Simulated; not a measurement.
Theory: DFT PBE, scalar-relativistic, plane waves, PAW. All cells share a 420 eV cutoff and Γ-centred k meshes spaced at most about 0.3 Å⁻¹ (about 0.25 or finer for metals, 2π included). No spin polarisation in the final relaxations.

Temperature and zero-point effects are left out. All come from trial cells, and lower structures may exist.

Task: Order these relaxed structures of Zr2AlN3 by energy, lowest first, with the energy over the lowest of them.
A.

```
Zr Al N
1.0
     1.60984    0.92944    8.75389
    -1.60984    0.92944    8.75389
     0.00000   -1.85889    8.75389
Zr Al N
2 1 3
Direct
  0.57306 0.57306 0.57306
  0.42694 0.42694 0.42694
  0.00000 0.00000 0.00000
  0.70799 0.70799 0.70799
  0.29201 0.29201 0.29201
  0.50000 0.50000 0.50000
```

B.

```
Zr Al N
1.0
     4.20263    0.00000    0.00000
     0.00000    4.20263    0.00000
     0.00000    0.00000    5.92807
Zr Al N
2 1 3
Cartesian
  2.1013 0.0000 3.8364
  0.0000 2.1013 3.8364
  2.1013 2.1013 0.8528
  0.0000 0.0000 4.1546
  2.1013 2.1013 5.0034
  2.1013 2.1013 2.6423
```

C.

```
Zr Al N
1.0
     2.23251   -5.16285    0.00000
     2.23251    5.16285    0.00000
     0.00000    0.00000    3.15232
Zr Al N
2 1 3
Direct
  0.65079 0.34921 0.50000
  0.34921 0.65079 0.50000
  0.00000 0.00000 0.00000
  0.50000 0.50000 0.00000
  0.86559 0.13441 0.50000
  0.13441 0.86559 0.50000
```

D.

```
Zr Al N
1.0
     5.73181    0.00000    0.00000
    -2.86590    4.96389    0.00000
     0.00000    0.00000    2.95127
Zr Al N
2 1 3
Direct
  0.33333 0.66667 0.00000
  0.66667 0.33333 0.00000
  0.00000 0.00000 0.00000
  0.50000 0.00000 0.50000
  0.50000 0.50000 0.50000
  0.00000 0.50000 0.50000
```

Result: C (0 meV/atom), D (335 meV/atom), B (480 meV/atom), A (524 meV/atom). Forms: C Cmmm; D P6/mmm; B P4mm; A R-3m. Counting N atoms around Al and Zr (those within 1.25 times the shortest such distance or 1.15 times the sum of covalent radii, 1.27 where that leaves under three; a plus sign parts nearer from farther groups; the shortest distance is added where it exceeds 1.18 times the sum of covalent radii): C has Zr 5, Al 6; D has Zr 6, Al 12 from 3.2 Å; B has Zr 2+4, Al 2; A has Zr 1+3, Al 6.

Cells relaxed within their symmetry can be saddle points. Some candidate types were left out of the draw beforehand, so a known form may be missing.

Cost: 4 of the runs behind this (PBE cell relaxation; inputs of 6 atoms) took 2.9 to 7.1 min of wall time each, on one thread of Intel Xeon at 2.5 GHz (Skylake/Cascade Lake). Launch command: `dft run input.yaml --threads 1 --pin off --max-ram 2560MiB --backend cpu --events-out ev --progress --plain --runs-dir out`. The hosts were shared, so the times are rough. The program was a development build.
